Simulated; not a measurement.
RbPH₂O₄: reading a single point

```
CELL_PARAMETERS angstrom
6.24112 0.00000 4.61106
0.00000 6.27854 0.00000
-1.60123 0.00000 4.61106
ATOMIC_POSITIONS crystal
P 0.24580 0.75000 0.28830
P 0.75420 0.25000 0.71170
Rb 0.26190 0.25000 0.79040
Rb 0.73810 0.75000 0.20960
H 0.41310 0.75000 0.79176
H 0.58690 0.25000 0.20824
O 0.39980 0.75000 0.99870
O 0.60020 0.25000 0.00130
O 0.33550 0.75000 0.52040
O 0.66450 0.25000 0.47960
H 0.00000 0.50000 0.50000
H 0.00000 0.00000 0.50000
O 0.13030 0.55000 0.28780
O 0.86970 0.05000 0.71220
O 0.86970 0.45000 0.71220
O 0.13030 0.95000 0.28780
```

Single point with r2SCAN, no spin polarisation. Cutoff 500 eV, PAW datasets, 4×4×6 Γ-centred k mesh, fermi-dirac filling (width 0.1 eV).

- Band edges: Within 0.7 eV of the edges, the states project mainly on O p (98 %) below the gap and on Rb s (65 %) and O s (20 %) above it.
- Formation energy: -1.89 eV an atom against the elements' usual phases (free molecules for gases, crystals otherwise, with no correction for O₂ or N₂), so it is bound against them; other compounds may still compete. Relaxing would lower it.
- Forces: The largest is on O8 (and as large on other atoms): 1.69 eV/Å, components (-1.40, 0.00, -0.96). It makes 99° with the line to a nearest neighbour, H6 at 0.98 Å.
- Electronic structure: The gap is 5.47 eV, indirect (the least direct gap found is 5.61 eV). A semilocal functional usually gives too small a gap.
- Stress: The pressure is -1.7 GPa (compression positive), so with the atoms held at these fractions the cell would first shrink; the forces are large, so a full relaxation may end otherwise. The principal stresses -4.5, -1.0, 0.3 GPa differ, so its shape would change too.

Origin: a database entry at a rescaled volume. Caveats: atoms or cell far from equilibrium.

Run time: the run behind this (16 atoms in its input) took 45 s of wall time on one thread (processor not recorded). The command was `dft run input.yaml --threads 1 --pin off --max-ram 2560MiB --backend cpu --events-out ev --progress --plain --runs-dir out`. The program was a development build.
